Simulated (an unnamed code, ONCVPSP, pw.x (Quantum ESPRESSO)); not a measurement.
**B: does the ONCV potential hold in the solid?**

B (Z = 5), optimised norm-conserving Vanderbilt (ONCV), made with ONCVPSP 4.0.1.1 (patched build) (PBE, scalar-relativistic). Core [He], reference 2s2 2p1. Waves: 2s: rc 1.45 bohr, ncon 5, nbas 8, qcut 5.3 1/bohr, 1 projector; 2p: rc 2.75 bohr, ncon 3, nbas 8, qcut 5.5 1/bohr, 2 projectors, debl 0.7 Ha; d scattering state at 0.02 Ha: rc 2.25 bohr, ncon 5, nbas 8, qcut 4.8 1/bohr, 2 projectors, debl 2.1 Ha. Local part: polynomial inside 1.40 bohr (lpopt 5, dvloc0 0 Ha). Core correction: Teter function, fcfact 5.5, rcfact 1.2.

Crystal test: diamond B in pw.x 7.5, no spin, 11³ k-points, Fermi–Dirac smearing 0.01 Ry, cutoffs 60/240 Ry. The reference is all-electron LAPW (unnamed code) with the same functional, mesh and smearing; V0 and B0 come from Birch–Murnaghan fits to the pressures at five volumes. Errors are pseudo minus all-electron; Δ is the rms difference of the E(V) curves that follow from these fits, minima aligned, over ±6 % about the mean V0. Mesh and smearing are coarse, so the numbers serve the comparison and aren't converged zero-temperature values; the lattice is a test structure that the element need not adopt.

All-electron: a0 = 4.053 Å (V0 = 8.32 Å³/atom), B0 = 175.9 GPa.

Task: How far does the potential miss the all-electron equation of state?

Result: mean pressure error (GPa): -14.31. The pressure does not cross zero within the volumes sampled, so no fit is given. The largest radius (2.75 bohr) exceeds half the bond length (1.66 bohr), so the spheres overlap, which is one possible source of error among others. This is a poor potential for the solid.

| V (Å³/atom) | P all-electron (GPa) | P pseudo (GPa) |
| --- | --- | --- |
| 7.899 | 10.02 | -6.95 |
| 8.107 | 4.78 | -10.72 |
| 8.315 | 0.11 | -14.07 |
| 8.523 | -4.05 | -17.04 |
| 8.731 | -7.77 | -19.67 |

Task: At the middle volume, how do free energy and pressure move when the wave cutoff is lowered (ecutrho kept at four times it)?

Result:

```
cutoff (Ry)  shift of F (meV/atom)  shift of P (GPa)
         27                  +15.0             -1.33
         36                   +2.9             +0.07
         48                   +2.0             -0.01
```

The run at the middle volume (56 k-points, 7 iterations) took about 4.7 s on one core of a shared host (Intel(R) Xeon(R) 6975P-C, 192 threads, 756 GiB, load 45).
